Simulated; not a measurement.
Mg₂Si built on the antifluorite prototype, relaxed with r2SCAN. Space group Fm-3m (No. 225), cubic; conventional cell a = 6.338 Å, 21.22 Å³ an atom. Si is surrounded by 8 Mg at 2.74 Å; Mg is surrounded by 4 Si at 2.74 Å.

The axes x, y and z are those of this cell:
```xyz
3
Lattice="0.0000 3.1690 3.1690 3.1690 0.0000 3.1690 3.1690 3.1690 0.0000" Properties=species:S:1:pos:R:3 pbc="T T T"
Si    0.0000    0.0000    0.0000
Mg    1.5845    1.5845    1.5845
Mg    4.7534    4.7534    4.7534
```

Unstrained: The r2SCAN gap is indirect, 0.445 eV (Γ to X), below the direct gap of 2.481 eV at X. With HSE06 the valence top lies at Γ and the conduction bottom at X, 0.562 eV higher; the smallest vertical gap, at Γ, is 2.538 eV. Meshes: r2SCAN 8×8×8, HSE06 6×6×6. Strains are changes of length per length. After each strain the atoms were relaxed again with r2SCAN within the symmetry that the strain leaves, so tilts or polar shifts that break it weren't tested; points keep the names that they have in the unstrained zone. Spin-unpolarised throughout; all numbers are computed.

**Question.** One strain changed the r2SCAN stress by xx -1.91, yy -1.91, zz -1.91, xy +0.97, xz +0.97, yz +0.97 GPa (compression positive) and the gap by -0.122 eV (r2SCAN), -0.120 eV (HSE06). Which kind of strain was it, and roughly how large?

**Answer.** Epitaxial +2.27 % in the plane normal to [111], free normal strain -0.87 %. The pattern of the stress gives the kind; the size needs the stiffness, so it is an estimate.

**Question.** One strain changed the r2SCAN stress by xx +1.94, yy +1.94, zz 0.00 GPa (compression positive) and the gap by -0.079 eV (r2SCAN), -0.078 eV (HSE06). Which kind of strain was it, and roughly how large?

**Answer.** Epitaxial -1.3 % in the xy plane, free normal strain +0.49 %. The pattern of the stress gives the kind; the size needs the stiffness, so it is an estimate.

**Question.** Apply uniaxial +2.7 % along z, other directions held. How far does the gap move, against the unstrained cell?

**Answer.** r2SCAN: the gap goes from 0.445 to 0.392 eV (-0.053 eV); with r2SCAN the top three valence levels at Γ, degenerate before, become 2+1 from the top over 126 meV. HSE06: the gap goes from 0.562 to 0.509 eV (-0.053 eV). The r2SCAN energy rises by 6.0 meV an atom.

The meshes of the hybrids are coarse, so their gaps aren't converged to the digits shown.

The splittings at Γ are without spin-orbit coupling, which regroups them where it is of like size or larger.

Wall-clock times with 3 atoms in the input: r2SCAN single point (4 runs), 3 to 6.2 s each; HSE06 single point (4 runs), 31 to 83 s each. They ran on 2 to 4 threads (processor not recorded). The times give a sense of scale, and aren't a controlled comparison. The program was a development build.
